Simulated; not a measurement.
# The perfect (6,0) C nanotube, part 2 of 3

What gap, if any, does the (6,0) C nanotube have, and how does it change with the functional and under strain?

DFT PBE, plane waves, PAW; relaxation of a wire's period (the session's first sound run).

So far. Step 2 (Relaxing the period): The cell's length comes to 4.263 Å with spin left out.

## 3. The perfect wire

This step: DFT PBE, plane waves, PAW; channels and complex bands of a perfect wire.

At the relaxed period the Bloch states of the perfect wire are found at each energy: those that move forward count the open channels, and those that decay describe how a disturbance dies away inside the wire itself. An energy step of 0.035 eV is under the 0.039 eV that the program asks for its thermal average at 300 K.

Contents of input.yaml:

```yaml
crystal:
  lattice:
    - [11.497, 0.0, 0.0]
    - [0.0, 11.497, 0.0]
    - [0.0, 0.0, 4.2629278984]
  atoms:
    - { symbol: C, position: [0.289673195, 0.500014012, 0.001308716] }
    - { symbol: C, position: [0.394845077, 0.682171396, 0.001296688] }
    - { symbol: C, position: [0.394845077, 0.317856628, 0.001296688] }
    - { symbol: C, position: [0.605182947, 0.682171396, 0.001296688] }
    - { symbol: C, position: [0.605182947, 0.317856628, 0.001296688] }
    - { symbol: C, position: [0.710354829, 0.500014012, 0.001308716] }
    - { symbol: C, position: [0.289673195, 0.500014012, 0.332024617] }
    - { symbol: C, position: [0.394845077, 0.682171396, 0.332036645] }
    - { symbol: C, position: [0.394845077, 0.317856628, 0.332036645] }
    - { symbol: C, position: [0.605182947, 0.682171396, 0.332036645] }
    - { symbol: C, position: [0.605182947, 0.317856628, 0.332036645] }
    - { symbol: C, position: [0.710354829, 0.500014012, 0.332024617] }
    - { symbol: C, position: [0.317856628, 0.605182947, 0.501296688] }
    - { symbol: C, position: [0.317856628, 0.394845077, 0.501296688] }
    - { symbol: C, position: [0.500014012, 0.710354829, 0.501308716] }
    - { symbol: C, position: [0.500014012, 0.289673195, 0.501308716] }
    - { symbol: C, position: [0.682171396, 0.605182947, 0.501296688] }
    - { symbol: C, position: [0.682171396, 0.394845077, 0.501296688] }
    - { symbol: C, position: [0.317856628, 0.605182947, 0.832036645] }
    - { symbol: C, position: [0.317856628, 0.394845077, 0.832036645] }
    - { symbol: C, position: [0.500014012, 0.710354829, 0.832024617] }
    - { symbol: C, position: [0.500014012, 0.289673195, 0.832024617] }
    - { symbol: C, position: [0.682171396, 0.605182947, 0.832036645] }
    - { symbol: C, position: [0.682171396, 0.394845077, 0.832036645] }
kpoints:
  mp_grid: { grid: [1, 1, 19] }
  band_path: { path: ["Γ", Z], npoints: 50 }
scf:
  occupations: { method: fermi_dirac, width: 0.05 }
hamiltonian:
  xc: pbe
output:
  transmission:
    e_range: [-2, 2]
    de: 0.035
    kmesh: [1, 1]
    reduced_basis: true
    leads: [[0, 0]]
  dos: { e_range: [-5, 4] }
  write_potential: true
  write_density: true
  volumetric_format: npy
  elf: true
```

Launch:

```console
dft run input.yaml --threads 8 --pin off --max-ram 16384MiB --backend cpu --events-out ev --progress --plain --runs-dir out
```

Numbers of over 12 decimals in the logs are rounded to 6 here.

What it wrote:

```text
[...]
Crystal: 24 atoms, lattice volume = 563.478 Å³
Basis set: ecut = 420 eV, 10983 PW (Γ)
Bands: 72, of which v1, the nominal top of the filled ones, is band 48 counted from 1 (47 counted from 0)
Symmetry: 16 space group operations
[...]
k-points: 10 of 19
[...]
SCF iter   1: F=—  HF=-6014.116849 eV  |F-HF|=—  |Δ(HF+E_count)|=         —  Δρ=4.25e-3  dr2=6.58e-2  ethr=1.77e-3  ⟨swp⟩=13.5  Hψ=5298  notcnv=0  defer=60
[...]
SCF iter   6: F=-6014.155020 eV  HF=-6014.155020 eV  |F-HF|=3.73e-8  |Δ(HF+E_count)|=   1.10e-6  Δρ=2.72e-6  dr2=6.62e-8  ethr=1.04e-10  ⟨swp⟩=17.4  Hψ=4650  notcnv=0
SCF 1 converged in 6 iterations: F = -6014.155020 eV  dr2 = 6.62e-8
[...]
NSCF: frozen V_eff on 51 k-points
transmission: 6 of 6 steps passed
WARN: The output density's exchange-correlation potential varies sharply where the density is thin. Do not read a vacuum level from v_tot or v_xc, or from such a field of the output density. On a cell that repeats whose density bears no net charge and no dipole along the vacuum's axis use v_es (v_loc + v_h of the components); under efield.dipole_correction with no amplitude use v_es + v_field, which holds any externa [...]
SCF converged after 6 iterations
Free energy (F): -6014.155020 eV
[...]
Internal energy: -6014.133915 eV  (E = F + TS)
E sigma→0 (E₀):  -6014.144468 eV
Entropy (-TS):   -0.021105 eV (-0.879 meV/atom)
Fermi energy:    -0.337476 eV
[...]
--- Band table (eV; the first three rows and the last of 10) ---
  k-point 0: bands = [... 44 lower, -1.6967, -1.6967, -0.8923, -0.0769, -0.0658, 0.0179, 0.0179, 0.3015, ... 20 higher]
  k-point 1: bands = [... 44 lower, -1.8471, -1.8471, -0.7358, -0.3193, -0.3127, 0.1687, 0.1687, 0.5339, ... 20 higher]
  k-point 2: bands = [... 44 lower, -2.1976, -2.1976, -0.6930, -0.6884, -0.3815, 0.5206, 0.5206, 0.8789, ... 20 higher]
  k-point 9: bands = [... 44 lower, -3.2472, -3.2445, -1.8922, -1.8922, 2.0472, 2.0472, 2.5026, 2.8812, ... 20 higher]
--- Transmission ---
  basis      : 1161 plane waves across, 6 finite elements along
  points     : 1, standing for a mesh of 1 x 1
  filling    : by the input's occupations and mesh, since the crystals that have channels conduct as metals do. If one of these is a semiconductor, that mesh has misplaced its level
  energies   : 115 from -2.000000 to 1.990000 eV about the Fermi level, 0.035000 eV apart; the leads are filled to 0.000000 eV, and channels, transmission and decay are at -0.005000 eV
  crystal 0  : C24, at the sites [0, 0], period 4.2629 Å: whole cells are its period
    offset         : up to 0.0000 Å between an atom of the period and one for which it stands
    filled         : 0.4 meV under the level at which it is neutral
    channels       : 3.000000e0 a spin
    conductance    : 1.7585e14 S/m² at 300 K; may be off by some 0.0 % by where its bands' edges are placed, 0.0 % from the distance to neutral
```

Elapsed: 14 min, on 8 threads of Intel Xeon Platinum 8559C (Emerald Rapids), shared host; peak memory 11 GiB.

This step gave:

| Property | Result |
| --- | --- |
| energy at zero smearing | -6014.1445 eV |
| channels at the energy nearest the Fermi level, one spin | 3 |
| conductance of the lead as this run defines it | 3.000 G₀ |
| band gap | 0 eV |

Table of open channels of the lead, one spin by energy, zero at the Fermi level:

```
energy (eV)  open channels of the lead, one spin
     -2.000                                    4
     -1.790                                    6
     -1.615                                    6
     -1.405                                    4
     -1.195                                    2
     -0.985                                    2
     -0.810                                    2
     -0.600                                    2
     -0.390                                    3
     -0.215                                    3
     -0.005                                    3
      0.205                                    3
      0.415                                    3
      0.590                                    3
      0.800                                    5
      1.010                                    5
      1.185                                    5
      1.395                                    5
      1.605                                    5
      1.815                                    5
```

The slowest values at each energy, most degenerate partners merged, listed up to 1.5 1/Å. Table of Im kz of the slowest decaying states by energy, zero at the Fermi level:

```
energy (eV)  decay 1 (Å⁻¹)  decay 2 (Å⁻¹)  decay 3 (Å⁻¹)  decay 4 (Å⁻¹)
    -2.0000         0.0669          0.204          0.296          0.304
    -1.7550         0.0999          0.334          0.335          0.429
    -1.5100          0.114          0.140          0.362          0.365
    -1.2650         0.0574          0.116          0.322          0.385
    -0.9850          0.103          0.104          0.405          0.410
    -0.7400         0.0750          0.120          0.429          0.432
    -0.4950          0.125          0.446          0.447          0.468
    -0.2500          0.119          0.459          0.462          0.481
    -0.0050          0.102          0.469          0.476          0.486
     0.2400         0.0624          0.478          0.484          0.490
     0.4850         0.0366         0.0377          0.476          0.484
     0.7650          0.459          0.490          0.515          0.524
     1.0100          0.438          0.494          0.525          0.527
     1.2550          0.411          0.496          0.529          0.534
     1.5000          0.375          0.497          0.530          0.542
     1.7450          0.329          0.497          0.530          0.540
```

The electronic bands at the labelled points (eV, zero at the Fermi level):

```
  point  band 45  band 46  band 47  band 48  band 49  band 50  band 51  band 52
      Γ    -1.36    -1.36    -0.55     0.26     0.27     0.36     0.36     0.64
halfway    -1.76    -1.76    -1.43    -1.43     1.13     2.08     2.08     2.16
      Z    -3.05    -3.05    -1.55    -1.55     2.38     2.38     3.03     3.03
```

Valence density in the ca plane at fractional y = 0.318, with atoms of C within 0.2 Å of it. It is the smooth field of the valence electrons, not physical close to the nuclei.

Ten even steps from '0' (0.0 e/Å³) to '9' (1.9 e/Å³), each cell a mean:
```
00000000000000
00000000000000
00000000000000
00000000000000
00000000000000
00000000000000
00000111111111
32122332111234
87677863111258
99999973101269
64446885323578
31112588777886
42123687655787
87678984212379
99999973101269
64445653111256
11011222111222
00000000000000
00000000000000
00000000000000
00000000000000
00000000000000
00000000000000
00000000000000
```
Columns run along c (4.3 Å), rows up along a (11.5 Å). Atoms in or near the plane, at fractional coordinates: C at (0.00, 0.39), C at (0.00, 0.61), C at (0.33, 0.39), C at (0.33, 0.61).

ELF in the ca plane at fractional y = 0.318, with atoms of C within 0.2 Å of it. It is the smooth field of the valence electrons, not physical close to the nuclei.

Ten even steps from '0' (0.00) to '9' (0.90), each cell a mean:
```
00000000000000
00000000000000
00000000000000
00000001000000
00000122222222
20001355444554
42013676555677
75446897434699
46874686312587
16982265201464
76666897545699
52114764798457
63235886687578
56875687323687
16982265201463
66766897312698
63235887544688
31002566555666
10001244433443
00000111111111
00000000000000
00000000000000
00000000000000
00000000000000
```
Columns run along c (4.3 Å), rows up along a (11.5 Å). Atoms in or near the plane, at fractional coordinates: C at (0.00, 0.39), C at (0.00, 0.61), C at (0.33, 0.39), C at (0.33, 0.61).

Electrostatic potential energy in the ca plane at fractional y = 0.318, with atoms of C within 0.2 Å of it. With pseudopotentials it is smooth inside the atoms' cores, unlike the true potential.

Ten even steps from '_' (-60 eV) to '@' (4 eV), each cell a mean:
```
@@@@@@@@@@@@@@@@@@@@@@@@@@@@
@@@@@@@@@@@@@@@@@@@@@@@@@@@@
@@@@@@@@@@@@@@@@@@@@@@@@@@@@
@@@@@@@@@@@@@@@@@@@@@@@@@@@@
@@@@@@@@@@@@@@@@@@@@@@@@@@@@
@@@@@@@@@@@@@@@@@@@@@@@@@@@@
@@@@@@@@@@@@@@@@@@@@@@@@@@@@
%%%%@@%%%%%%%%%%@@@@@@%%%%%%
..==##++::::++%%@@@@@@%%**--
__..++--____--%%@@@@@@%%++__
++**%%##++++++**##%%%%****++
%%@@@@@@%%**::..--##++....++
##%%@@%%%%**==--++##**----**
::==##++::::++##%%@@%%%%**--
__..++--____--%%@@@@@@%%++__
==**%%##++++##%%@@@@@@%%##++
@@@@@@@@@@@@%%%%@@@@@@%%%%@@
@@@@@@@@@@@@@@@@@@@@@@@@@@@@
@@@@@@@@@@@@@@@@@@@@@@@@@@@@
@@@@@@@@@@@@@@@@@@@@@@@@@@@@
@@@@@@@@@@@@@@@@@@@@@@@@@@@@
@@@@@@@@@@@@@@@@@@@@@@@@@@@@
@@@@@@@@@@@@@@@@@@@@@@@@@@@@
@@@@@@@@@@@@@@@@@@@@@@@@@@@@
```
Columns run along c (4.3 Å; values clipped at the 3rd and 97th percentile), rows up along a (11.5 Å). Atoms in or near the plane, at fractional coordinates: C at (0.00, 0.39), C at (0.00, 0.61), C at (0.33, 0.39), C at (0.33, 0.61).

By hand: the program gives 1.7585 × 10^14 S/m² over the cell's cross-section of 132.18 Å² = 1.322 × 10^-18 m², so one cell conducts 2.324 × 10^-4 S. Divided by G0 = 2e²/h = 7.748 × 10^-5 S this is 3.00 G0, a resistance of 4.30 kΩ.

At the computed energy nearest the Fermi level there are 3 channels a spin, and the thermal average gives 3.00 G₀.

## 4. Another level of theory, level LDA, cutoff 420 eV

This step: DFT LDA, plane waves, PAW; bands of a perfect wire at the PBE geometry.

The atoms stay at the PBE geometry and the functional changes. At fixed atoms LDA and the gradient-corrected functionals usually give like bands; this run checks that. Against the first PBE run of this kind, the mesh along the wire has 15 points against 19.

Edit input.yaml of step 3 so:

```diff
@@ -31,3 +31,3 @@
 kpoints:
-  mp_grid: { grid: [1, 1, 19] }
+  mp_grid: { grid: [1, 1, 15] }
   band_path: { path: ["Γ", Z], npoints: 50 }
@@ -36,14 +36,2 @@
 hamiltonian:
-  xc: pbe
-output:
-  transmission:
-    e_range: [-2, 2]
-    de: 0.035
-    kmesh: [1, 1]
-    reduced_basis: true
-    leads: [[0, 0]]
-  dos: { e_range: [-5, 4] }
-  write_potential: true
-  write_density: true
-  volumetric_format: npy
-  elf: true
+  xc: lda
```

What it wrote:

```text
[...]
Crystal: 24 atoms, lattice volume = 563.478 Å³
Basis set: ecut = 420 eV, 10983 PW (Γ)
Bands: 72, of which v1, the nominal top of the filled ones, is band 48 counted from 1 (47 counted from 0)
Symmetry: 16 space group operations
[...]
k-points: 8 of 15
[...]
SCF iter   1: F=—  HF=-5822.473042 eV  |F-HF|=—  |Δ(HF+E_count)|=         —  Δρ=4.63e-3  dr2=6.53e-2  ethr=1.77e-3  ⟨swp⟩=14.4  Hψ=4282  notcnv=0  defer=40
[...]
SCF iter   6: F=-5822.480845 eV  HF=-5822.480845 eV  |F-HF|=5.48e-8  |Δ(HF+E_count)|=   1.53e-7  Δρ=1.87e-6  dr2=7.31e-8  ethr=1.04e-10  ⟨swp⟩=16.9  Hψ=3251  notcnv=0
SCF 1 converged in 6 iterations: F = -5822.480845 eV  dr2 = 7.31e-8
[...]
SCF converged after 6 iterations
Free energy (F): -5822.480845 eV
[...]
Internal energy: -5822.463892 eV  (E = F + TS)
E sigma→0 (E₀):  -5822.472368 eV
Entropy (-TS):   -0.016953 eV (-0.706 meV/atom)
Fermi energy:    -0.625853 eV
[...]
--- Band table (eV; the first three rows and the last of 8) ---
  k-point 0: bands = [... 44 lower, -1.9536, -1.9536, -1.1562, -0.3476, -0.3374, -0.2581, -0.2581, 0.0367, ... 20 higher]
  k-point 1: bands = [... 44 lower, -2.1869, -2.1869, -0.9146, -0.6814, -0.6759, -0.0249, -0.0249, 0.3533, ... 20 higher]
  k-point 2: bands = [... 44 lower, -2.4839, -2.4839, -1.1639, -1.1603, -0.4180, 0.4717, 0.4717, 0.7884, ... 20 higher]
  k-point 7: bands = [... 44 lower, -3.4713, -3.4688, -2.1508, -2.1508, 1.7407, 1.7407, 2.1920, 2.6684, ... 20 higher]
```

Run time: 7.1 s. Hardware: 8 threads; peak memory 2.4 GiB.

This step gave:

* energy at zero smearing: -5822.4724 eV

The electronic bands at the labelled points (eV, zero at the Fermi level):

```
  point  band 45  band 46  band 47  band 48  band 49  band 50  band 51  band 52
      Γ    -1.33    -1.33    -0.53     0.28     0.29     0.37     0.37     0.66
halfway    -1.73    -1.73    -1.40    -1.40     1.17     2.10     2.10     2.17
      Z    -3.03    -3.03    -1.52    -1.52     2.35     2.35     3.06     3.06
```

Bands cross the Fermi level, as under PBE at the relaxed period.

## 5. Levels at the same atoms, level PBEsol, cutoff 420 eV

This step: DFT PBEsol, plane waves, PAW; bands of a perfect wire at the PBE geometry.

The atoms stay at the PBE geometry and the functional changes. At fixed atoms LDA and the gradient-corrected functionals usually give like bands; this run checks that. Against the first PBE run of this kind, the mesh along the wire has 15 points against 19.

Edit input.yaml of step 4 so:

```diff
@@ -36,2 +36,2 @@
 hamiltonian:
-  xc: lda
+  xc: pbesol
```

What it wrote:

```text
[...]
Crystal: 24 atoms, lattice volume = 563.478 Å³
Basis set: ecut = 420 eV, 10983 PW (Γ)
Bands: 72, of which v1, the nominal top of the filled ones, is band 48 counted from 1 (47 counted from 0)
Symmetry: 16 space group operations
[...]
k-points: 8 of 15
[...]
--- Band table (eV; the first three rows and the last of 8) ---
  k-point 0: bands = [... 44 lower, -1.7562, -1.7562, -0.9684, -0.1255, -0.1151, -0.0470, -0.0470, 0.2471, ... 20 higher]
  k-point 1: bands = [... 44 lower, -1.9894, -1.9894, -0.7264, -0.4672, -0.4617, 0.1866, 0.1866, 0.5723, ... 20 higher]
  k-point 2: bands = [... 44 lower, -2.2734, -2.2734, -0.9545, -0.9509, -0.2297, 0.6850, 0.6850, 1.0144, ... 20 higher]
  k-point 7: bands = [... 44 lower, -3.2717, -3.2691, -1.9446, -1.9446, 1.9847, 1.9847, 2.3853, 2.8650, ... 20 higher]
[key lines of the parts left out:]
SCF converged after 6 iterations
Free energy (F): -5912.107120 eV
Fermi energy:    -0.412965 eV
```

Run time: 7.2 s. Hardware: 8 threads; peak memory 2.4 GiB.

Electronic bands along the path, in eV, zero at the Fermi level:

```
  point  band 45  band 46  band 47  band 48  band 49  band 50  band 51  band 52
      Γ    -1.34    -1.34    -0.56     0.29     0.30     0.37     0.37     0.66
halfway    -1.74    -1.74    -1.41    -1.41     1.14     2.10     2.10     2.19
      Z    -3.04    -3.04    -1.53    -1.53     2.39     2.39     3.04     3.04
```

Bands cross the Fermi level, as under PBE at the relaxed period.

## 6. Levels at the same atoms, level r2SCAN, cutoff 500 eV

This step: DFT r2SCAN, plane waves, PAW; bands of a perfect wire at the PBE geometry.

The atoms stay at the PBE geometry and the functional changes. r2SCAN also reads the kinetic-energy density; it often gives larger moments and wider gaps than PBE, at a higher cost. Against the first PBE run of this kind, the cutoff is 500 eV against 420 and the mesh along the wire has 15 points against 19.

Edit input.yaml of step 5 so:

```diff
@@ -36,2 +36,2 @@
 hamiltonian:
-  xc: pbesol
+  xc: r2scan
```

What it wrote:

```text
[...]
Crystal: 24 atoms, lattice volume = 563.478 Å³
Basis set: ecut = 500 eV, 14303 PW (Γ), exchange–correlation on 360×360×128 points (64 copies of the dense FFT grid, shifted against one another)
Bands: 72, of which v1, the nominal top of the filled ones, is band 48 counted from 1 (47 counted from 0)
Symmetry: 16 space group operations
[...]
k-points: 8 of 15
[...]
--- Band table (eV; the first three rows and the last of 8) ---
  k-point 0: bands = [... 44 lower, -1.8346, -1.8346, -0.9635, -0.1026, -0.0927, 0.0103, 0.0103, 0.2975, ... 20 higher]
  k-point 1: bands = [... 44 lower, -2.0777, -2.0777, -0.7129, -0.4663, -0.4610, 0.2550, 0.2550, 0.6452, ... 20 higher]
  k-point 2: bands = [... 44 lower, -2.3864, -2.3864, -0.9844, -0.9810, -0.1932, 0.7808, 0.7808, 1.1193, ... 20 higher]
  k-point 7: bands = [... 44 lower, -3.4368, -3.4344, -2.0522, -2.0522, 2.1836, 2.1836, 2.5668, 3.0716, ... 20 higher]
[key lines of the parts left out:]
SCF converged after 7 iterations
Free energy (F): -6030.723539 eV
Fermi energy:    -0.410378 eV
```

Elapsed: 12 s, on 8 threads; peak memory 3.6 GiB; 94 s of CPU time.

Bands cross the Fermi level, as under PBE at the relaxed period.

(Part 2 of 3 ends here.)

[Logs are printed without paths, hosts, clocks, repeated set-up lines and the standing remarks that a program may print on its own settings, such as how far it seeks lower states.]

[Hosts, paths, dates, database ids (printed as entryN), source tags and the programs' standing remarks are cut or masked in the printed files.]
